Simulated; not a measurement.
# GdSi2Ir2: settings compared

The input file (plane waves):

```yaml
crystal:
  lattice:
    - [0.0, 4.09071598, 0.0]
    - [4.09071598, 0.0, 0.0]
    - [2.04535799, 2.04535799, -4.89994157]
  atoms:
    - { symbol: Gd, position: [0.0, 0.0, 0.0], spin: 7.0 }
    - { symbol: Si, position: [0.39, 0.39, 0.22] }
    - { symbol: Si, position: [0.61, 0.61, 0.78] }
    - { symbol: Ir, position: [0.75, 0.25, 0.5] }
    - { symbol: Ir, position: [0.25, 0.75, 0.5] }
kpoints:
  mp_grid: { grid: [5, 5, 5], shift: [0, 0, 0] }
magnetization:
  spin_polarized: true
scf:
  occupations: { method: gaussian, width: 0.0536 }
hamiltonian:
  pseudopotentials: { kind: paw }
  xc: pbe
basis:
  ecutwfc: 420
output:
  forces: true
  stress: true
  eigenvalues: true
```

Run with:

```bash
dft run input.yaml --threads 1 --pin off --max-ram 2560MiB --backend cpu --events-out ev --progress --plain --runs-dir out
```

Origin of the cell: a known structure type with other elements, at an estimated volume, so it need not be a known compound.

Output of this run (shortened):

```
Pseudopotentials: kind: paw
Pseudopotential: Gd, paw, valence charge 18, recommended cutoff 420 eV (normal), Gd.paw
Pseudopotential: Si, paw, valence charge 4, recommended cutoff 420 eV (normal), Si.paw
Pseudopotential: Ir, paw, valence charge 17, recommended cutoff 420 eV (normal), Ir.paw
Functional definition: PBE
  exchange = pbe_x(kappa = kappa, mu = beta*pi^2/3)
  correlation = pbe_c(beta = beta)
Crystal: 5 atoms, lattice volume = 81.995 Å³
Basis set: ecut = 420 eV, 1653 PW (Γ), exchange–correlation on 60×60×80 points (8 copies of the dense FFT grid, shifted against one another)
Bands: 41, of which v1, the nominal top of the filled ones, is band 30 counted from 1 (29 counted from 0)
Symmetry: 16 space group operations
Space group: I4/mmm (ITA 139), of the structure as read, at distance tolerance 4.3e-5 Å
[… 9 lines left out …]
Initial density: superposition of atomic densities (chi_scale 0.1, normalization cell, long waves kept (reshape's long-wave potential 0.00 eV rms))
Starting moments: Σ|m| = 7 μB on 1 of 5 sites
Functional: x = pbe(κ = 0.804, μ = 0.219515), c = pbe(β = 0.066725)
SCF iter   1: F=—  HF=-34480.797120 eV  Δρ=4.18e-2  dr2=9.29e0  dr2_m=7.70e-2  M=6.939 μB ∫|m|=6.962 μB
SCF iter   2: F=—  HF=-34479.516140 eV  Δρ=2.42e-2  dr2=1.99e0  dr2_m=5.84e-2  M=6.974 μB ∫|m|=6.991 μB  defer=118
SCF iter   3: F=—  HF=-34479.262320 eV  Δρ=1.18e-2  dr2=1.25e-1  dr2_m=3.41e-2  M=7.036 μB ∫|m|=7.050 μB  defer=117
SCF iter   4: F=—  HF=-34479.348163 eV  Δρ=8.00e-3  dr2=7.28e-2  dr2_m=8.03e-3  M=7.091 μB ∫|m|=7.107 μB  defer=118
SCF iter   5: F=—  HF=-34479.409744 eV  Δρ=2.15e-3  dr2=1.43e-2  dr2_m=6.38e-4  M=7.131 μB ∫|m|=7.153 μB  defer=118
SCF iter   6: F=—  HF=-34479.404764 eV  Δρ=4.86e-4  dr2=4.66e-4  dr2_m=2.89e-5  M=7.132 μB ∫|m|=7.156 μB  defer=118
SCF iter   7: F=—  HF=-34479.405576 eV  Δρ=1.28e-4  dr2=6.86e-5  dr2_m=6.11e-7  M=7.127 μB ∫|m|=7.150 μB  defer=118
SCF iter   8: F=—  HF=-34479.405578 eV  Δρ=4.24e-5  dr2=5.23e-6  dr2_m=5.65e-8  M=7.125 μB ∫|m|=7.148 μB  defer=118
SCF iter   9: F=—  HF=-34479.405585 eV  Δρ=9.47e-6  dr2=3.96e-7  dr2_m=1.13e-8  M=7.125 μB ∫|m|=7.148 μB  defer=118
SCF iter  10: F=-34479.405585 eV  HF=-34479.405585 eV  Δρ=3.95e-6  dr2=5.98e-8  dr2_m=1.99e-9  M=7.125 μB ∫|m|=7.148 μB
SCF 1 converged in 10 iterations: F = -34479.405585 eV  dr2 = 5.98e-8
SCF converged after 10 iterations
Magnetization: 7.1252 μB (33.5626 up, 26.4374 down)
Absolute magnetization: 7.1488 μB (∫|ρ↑−ρ↓|, with the PAW one-centre terms)
Spin contamination: 0.0201 ħ² per cell (⟨S²⟩ above its minimum at these occupations)
Per-site moments (μB) at R_I (Å): [(6.963991, 1.273352), (1.331e-5, 0.889339), (1.331e-5, 0.889339), (0.022186, 1.015942), (0.022186, 1.015942)]
Free energy (F): -34479.405585 eV
Harris-Foulkes:  -34479.405585 eV  (|F-HF|=3.97e-8)
Internal energy: -34479.402240 eV  (E = F + TS)
E sigma→0 (E₀):  -34479.403913 eV
Entropy (-TS):   -0.003345 eV (-0.669 meV/atom)
Fermi energy:    17.259653 eV
--- Per-component energies (eV) ---
  E_band       = -278.028657
  E_kinetic    = 1741.014331
  E_local      = -5264.284319  (includes V_loc(G=0)·N_el)
  E_nonlocal   = 483.590594
  E_hartree    = 2144.394710
  E_xc         = -885.600716
  E_vxc        = -954.652672  (∫ρ·V_xc dr)
  E_paw        = -25921.655213  (= ΣΔE_a)
  E_vpaw       = -572.491928  (= ΣTr[D̂ρ^β])
  E_aug_tail   = 0.000122  (compensation charges beyond the density's cutoff)
  E_ewald      = -6776.861749
  E_smearing   = -0.003345  (= −TS)
  Σ components = -34479.405585   (vs F -34479.405585, Δ=0.00e0)
--- Forces (eV/Å), atoms counted from 1 ---
  atom   1  Gd    -0.000000     0.000000     0.000000
  atom   2  Si     0.000000     0.000000    -3.687951
  atom   3  Si     0.000000     0.000000     3.687951
  atom   4  Ir     0.000000     0.000000     0.000000
  atom   5  Ir     0.000000     0.000000    -0.000000
  max |Σ_I F_I| component: 0.0 eV/Å
--- Stress (GPa, compression-positive) ---
       -1.425561       0.000000       0.000000
        0.000000      -1.425561       0.000000
        0.000000       0.000000       9.123664
  P = ⅓ Tr σ = 2.0908 GPa (20.908 kbar)
```

The same input was run again with these changes:

1. `scf.initial_density.chi_scale` default → 0.3; `scf.mixing.algorithm` default → msr1; `scf.mixing.beta` default → 0.7
2. `basis.ecutrho_ratio` default → 4; `kpoints.mp_grid.grid` [5, 5, 5] → [8, 8, 8]; `scf.mixing.algorithm` default → anderson; `scf.mixing.beta` default → 0.5
3. `hamiltonian.dispersion` default → d3bjatm; `scf.lower_state_search` default → standard
4. `accuracy` default → high; `scf.algorithm` default → direct_min; `basis.ecutwfc` 420 → "500 eV"

```json
{"run": "base", "end": "converged", "SCF iterations": "10", "P (GPa)": "2.09", "max force component (eV/Å)": "3.688", "moment (μB)": "7.13", "ΔE(σ→0) (meV/atom)": "0"}
{"run": "1", "end": "converged", "SCF iterations": "12", "P (GPa)": "2.09", "max force component (eV/Å)": "3.688", "moment (μB)": "7.13", "ΔE(σ→0) (meV/atom)": "0.00"}
{"run": "2", "end": "converged", "SCF iterations": "13", "P (GPa)": "2.07", "max force component (eV/Å)": "3.646", "moment (μB)": "7.01", "ΔE(σ→0) (meV/atom)": "3.20"}
{"run": "3", "end": "converged", "SCF iterations": "10", "P (GPa)": "-2.49", "max force component (eV/Å)": "3.687", "moment (μB)": "7.13", "ΔE(σ→0) (meV/atom)": "–"}
{"run": "4", "end": "converged", "SCF iterations": "13", "P (GPa)": "2.09", "max force component (eV/Å)": "3.689", "moment (μB)": "7.13", "ΔE(σ→0) (meV/atom)": "-1.25"}
```

Energies are compared only where functional, datasets, charge and starting cell are the same.

Caveats of the base run: f shells without a U or exact exchange are poorly placed; no spin-orbit coupling, though heavy elements are present; one start, so the magnetic state may not be the lowest; the k mesh is coarse if the cell is a metal.

The base run took 12 s on 1 thread of Intel(R) Xeon(R) Platinum 8375C CPU @ 2.90GHz (Ice Lake), on a shared host, peak memory 0.52 GiB, from the program's own first density.
